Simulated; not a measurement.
Y started on a B site and a N vacancy, 3.93 Å apart on the ideal sites in zincblende BN, 63 atoms, charge −1

All numbers come from an electronic-structure code (PAW, plane waves, no spin–orbit coupling) at the single k point (¼, ¼, ¼) without its symmetry partners. The atoms were relaxed with PBEsol in a fixed cell; other functionals are single points on those atoms unless said otherwise. The valence top and gap of the host come from its small cell on a dense mesh, with the band extrema sought between the mesh points, lined up by the mean potential, PBEsol gap 4.30 eV, HSE06 gap 5.80 eV, r²SCAN gap 5.01 eV. The charge correction uses an assumed dielectric constant of 7.1.

Cell: a = 7.212 Å, b = 7.212 Å, c = 7.212 Å, α = 90.00°, β = 90.00°, γ = 90.00°.

Nearest atoms after relaxation, from the placed atom (for vacancies from the middle of the vacant sites): N at 1.97 Å, N at 1.98 Å, N at 1.99 Å, N at 2.02 Å, B at 2.48 Å, B at 2.48 Å, B at 2.62 Å, B at 2.62 Å.

Chemical potentials μ are those of reference phases of the elements at zero temperature by the same functional (the usual solids, diamond for C, grey Sn, and the molecules H2, N2, O2, F2, Cl2, Br2 and S8).

| functional | E(defect) − E(host) − Σ nμ + q·E_VBM (eV) | monopole (eV) | alignment (eV) | formation energy at E_F = VBM (eV) | moment (μB) | wall time, shared host |
| --- | --- | --- | --- | --- | --- | --- |
| PBEsol | 19.97 | 0.40 | -0.40 | 19.97 | 0 (no spin) | 31 s on 7 threads of Neoverse-V2 (relaxation) |
| HSE06 | 21.48 | 0.40 | -0.41 | 21.47 | 0 (no spin) | 52 s on 7 threads of Neoverse-V2 |
| r²SCAN | 20.99 | 0.40 | -0.40 | 20.99 | 0 (no spin) | 12 s on 7 threads of Neoverse-V2 |

How does the monopole term follow by hand for this cubic cell?

q²·α·e²/(4πε₀)/(2εL) with the Madelung constant α = 2.837 and e²/4πε₀ = 14.40 eV·Å: 1 × 2.837 × 14.40 / (2 × 7.1 × 7.212) = 0.40 eV.

HSE06 one-electron levels near the gap (the ten most localised at most), from the host's valence top, not corrected for the charge's images:

```
level (eV)  spin  filling  atoms sharing it  element of the atom with most weight
     -0.23  both     2.00              22.2                                spread
     -0.09  both     2.00              12.9                                     N
      0.74  both     2.00               9.8                                     N
      2.26  both     2.00               9.3                                     B
```

r²SCAN one-electron levels near the gap (the ten most localised at most), from the host's valence top, not corrected for the charge's images:

```tsv
level (eV)	spin	filling	atoms sharing it	element of the atom with most weight
-0.18	both	2.00	19.1	spread
-0.04	both	2.00	11.9	N
0.77	both	2.00	9.7	N
2.15	both	2.00	9.4	B
```

All elements are taken at their own reference at once; growth conditions shift these energies, within the limits that competing phases set.

One k point and a cell of this size can leave errors of several tenths of an eV in such numbers.
